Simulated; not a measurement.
A relaxed cell of HfS2 is given with its symmetry left out. The cell was found from a structure generator's guess, not taken from experiment.

All numbers below come from DFT PBE+D3(BJ), scalar-relativistic, plane waves, PAW. Cutoff 420 eV, Γ-centred mesh, Gaussian smearing, no spin polarisation.

```cif
data_structure
_symmetry_space_group_name_H-M 'P 1'
_symmetry_Int_Tables_number 1
_cell_length_a 3.6094
_cell_length_b 3.6094
_cell_length_c 11.8861
_cell_angle_alpha 98.991
_cell_angle_beta 98.991
_cell_angle_gamma 59.995
_cell_volume 131.89
loop_
_atom_site_label
_atom_site_type_symbol
_atom_site_fract_x
_atom_site_fract_y
_atom_site_fract_z
_atom_site_occupancy
Hf1 Hf 0.50000 0.50000 0.50000 1
Hf2 Hf 0.00000 0.00000 0.00000 1
S1 S 0.20930 0.20930 0.62434 1
S2 S 0.79070 0.79070 0.37566 1
S3 S 0.37611 0.37611 0.12437 1
S4 S 0.62389 0.62389 0.87563 1
```

Energies over the elements count from the elements' standard structures at the same level, with no fitted energy shifts.

(1) What space group does it have?

(2) What is its formation energy per atom?

(3) Is it a metal?

## Answers

(1) C2/m (No. 12). Conventional cell: a = 6.252 Å, b = 3.609 Å, c = 11.886 Å, β = 100.4°. Hf on its first site has 6 S at 2.54 Å; Hf on its second site has 6 S at 2.54 Å; around S on its first site lie 3 Hf at 2.54 Å; around S on its second site lie 3 Hf at 2.54 Å.

(2) −1.606 eV/atom. Whether it is stable depends on the other phases of the system, which aren't compared here.

(3) No, the gap on the 10×10×4 mesh is 0.97 eV.

The last run used a 10×10×4 mesh (in the run's order of axes) for its 6-atom cell and Gaussian smearing of 0.02 eV. These runs have no spin–orbit coupling, which can matter for Hf. Kohn–Sham gaps at this level usually fall short of measured ones. This cell was reached by moving the atoms of another relaxed cell at random and relaxing again, last within the group found; it had no such test of its own.

Wall time of the runs with 6 atoms in the input, where recorded: PBE+D3(BJ) single point, 9.6 s; PBE+D3(BJ) cell relaxation, 4 min. They ran on one thread of Intel Xeon at 2.7 GHz. Launch command: `dft run input.yaml --threads 1 --pin off --max-ram 2560MiB --backend cpu --events-out ev --progress --plain --runs-dir out`. Each time covers all that its run computed. The hosts were shared with other jobs. The program was a development build.
